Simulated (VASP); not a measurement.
**C3OH6: relaxation of the atoms with PBE+D3(BJ)**

C3OH6, in a box:

```
C O H
1.0
    14.73578    0.00000    0.00000
     0.00000   15.23578    0.00000
     0.00000    0.00000   15.73578
C O H
3 1 6
Direct
  0.49325 0.44301 0.54510
  0.52529 0.49813 0.46998
  0.48550 0.58877 0.47118
  0.52484 0.65490 0.45280
  0.52051 0.37689 0.54066
  0.41956 0.43891 0.54619
  0.51600 0.47182 0.60463
  0.59917 0.50264 0.46820
  0.50274 0.46753 0.41068
  0.41313 0.59021 0.49057
```

- Program: VASP 6.6.1
- Task: relaxation of the atoms
- Functional: PBE
- Dispersion: D3(BJ)
- Potentials or basis: VASP PAW PBE potentials, release 64 (C, O, H)
- Cutoff: 400 eV
- k mesh: 1 × 1 × 1
- Occupations: gaussian, width 0.01 eV
- Spin: no spin polarisation
- Atoms held fixed (from 0): [0]
- Further INCAR settings: ALGO = Normal; EDIFF = 1e-06; ISYM = 0; IBRION = 2; EDIFFG = -0.03; NSW = 120

```
Energy gained by relaxing       : 4.1 meV/atom
Ionic steps                     : 51
Gap between the frontier levels : 3.75 eV
Dispersion energy per atom      : -0.016 eV
```

Step by step:
```tsv
step	energy change (eV)	largest force (eV/Å)	pressure (GPa)
1	0.0000	1.8298	0.02
3	-0.0232	0.5658	-0.02
5	-0.0281	0.6279	-0.07
7	-0.0353	0.2449	-0.06
9	-0.0371	0.2057	-0.06
11	-0.0378	0.1119	-0.06
13	-0.0383	0.0848	-0.06
15	-0.0386	0.1163	-0.06
17	-0.0389	0.0923	-0.06
19	-0.0391	0.0968	-0.06
21	-0.0392	0.0985	-0.06
23	-0.0392	0.0982	-0.06
25	-0.0395	0.0709	-0.06
27	-0.0396	0.0864	-0.06
29	-0.0399	0.0672	-0.06
31	-0.0400	0.0659	-0.06
33	-0.0402	0.0388	-0.06
35	-0.0403	0.0336	-0.06
37	-0.0405	0.0446	-0.06
39	-0.0406	0.0971	-0.07
41	-0.0408	0.0647	-0.06
43	-0.0409	0.0944	-0.06
45	-0.0411	0.0619	-0.06
47	-0.0412	0.0438	-0.06
49	-0.0413	0.0558	-0.06
51	-0.0414	0.0286	-0.06
```

Final structure:
```
C O H
1.0
    14.73578    0.00000    0.00000
     0.00000   15.23578    0.00000
     0.00000    0.00000   15.73578
C O H
3 1 6
Cartesian
  7.2685 6.7497 8.5776
  7.7360 7.5992 7.3919
  7.1471 8.9855 7.3947
  7.7606 10.0103 7.1484
  7.6589 5.7258 8.5017
  6.1705 6.6857 8.6169
  7.6150 7.1730 9.5316
  8.8313 7.6784 7.3396
  7.3971 7.1272 6.4507
  6.0513 9.0302 7.6428
```

Levels at points of the mesh, in eV from the valence-band top:
| k point | band 9 | band 10 | band 11 | band 12 | band 13 | band 14 | band 15 | band 16 |
| --- | --- | --- | --- | --- | --- | --- | --- | --- |
| (0.00, 0.00, 0.00) | -3.50 | -3.18 | -2.72 | 0.00 | 3.75 | 5.27 | 5.81 | 5.88 |

It took 45 min on 1 thread of Intel(R) Xeon(R) Platinum 8488C (Sapphire Rapids), on a shared host, peak memory 2 GiB.

Caveat: the cutoff is under 1.25 times the usual one of these potentials, so pressure, stress and relaxed cells hold a basis-set (Pulay) error; the standard files for N, O and F lose accuracy on very short bonds.
